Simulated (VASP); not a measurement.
Here is a VASP 6.6.1 calculation.

The input INCAR:

```
ALGO = Normal
EDIFF = 1E-6
ENCUT = 520
GGA = PE
ISIF = 2
ISMEAR = 0
ISYM = 0
IVDW = 12
LASPH = T
LCHARG = F
LREAL = F
LWAVE = F
NBANDS = 23
NELM = 60
PREC = Accurate
SIGMA = 0.01
```

KPOINTS

```
k-points
0
Gamma
  1 1 1
```

POSCAR

```
H6C3O                                   
1.0
   14.7357819089      0.0000000000      0.0000000000
    0.0000000000     15.2357819089      0.0000000000
    0.0000000000      0.0000000000     15.7357819089
  C               O               H             
     3     1     6
Selective dynamics
Direct
     0.4932542829999988    0.4430135703999980    0.5451024154000024   F   F   F
     0.5252811783767233    0.4985238678584956    0.4696751405351109   T   T   T
     0.4850533606665612    0.5894220648381328    0.4702754903145103   T   T   T
     0.5262590614278678    0.6565918025601067    0.4532528421004972   T   T   T
     0.5197136958062734    0.3757640570987338    0.5410031287147937   T   T   T
     0.4186910626779892    0.4391108273289845    0.5466580382994126   T   T   T
     0.5159849120055587    0.4714283265174108    0.6057106980980117   T   T   T
     0.5995556512374510    0.5044974343340612    0.4662691730088051   T   T   T
     0.5026318578732494    0.4675719784195256    0.4097133657935995   T   T   T
     0.4112689210347137    0.5924187738328359    0.4881985787743499   T   T   T
```

Potentials or basis: VASP PAW PBE potentials, release 64 (C, O, H).

The run is started by

```sh
$ cat potpaw_PBE.64/C/POTCAR potpaw_PBE.64/O/POTCAR potpaw_PBE.64/H/POTCAR > POTCAR
$ mpirun -np 4 vasp_gam > vasp.out
```

Estimate the largest force.

0.056 eV/Å.

What does it give for the gap between the frontier levels?

3.74 eV.

What does it give for the dispersion energy per atom?

-0.016 eV.

Forces on the atoms (eV/Å):
```
C   -0.025  0.012  0.017
C    0.043 -0.015 -0.031
C   -0.007  0.054  0.011
O   -0.024 -0.012  0.014
H   -0.010  0.035 -0.002
H    0.033 -0.016  0.024
H   -0.002 -0.027 -0.025
H   -0.029 -0.026  0.008
H    0.002  0.000  0.014
H    0.019 -0.005 -0.029
```

Caveat: the standard files for N, O and F lose accuracy on very short bonds. As with any semilocal functional, this PBE gap is likely too small.

The PBE+D3(BJ) single point behind this (10 atoms in its input) took 61 s (wall time) on 4 MPI ranks of Intel Xeon 6975P-C (Granite Rapids). The host was shared with other jobs, which can slow a run.
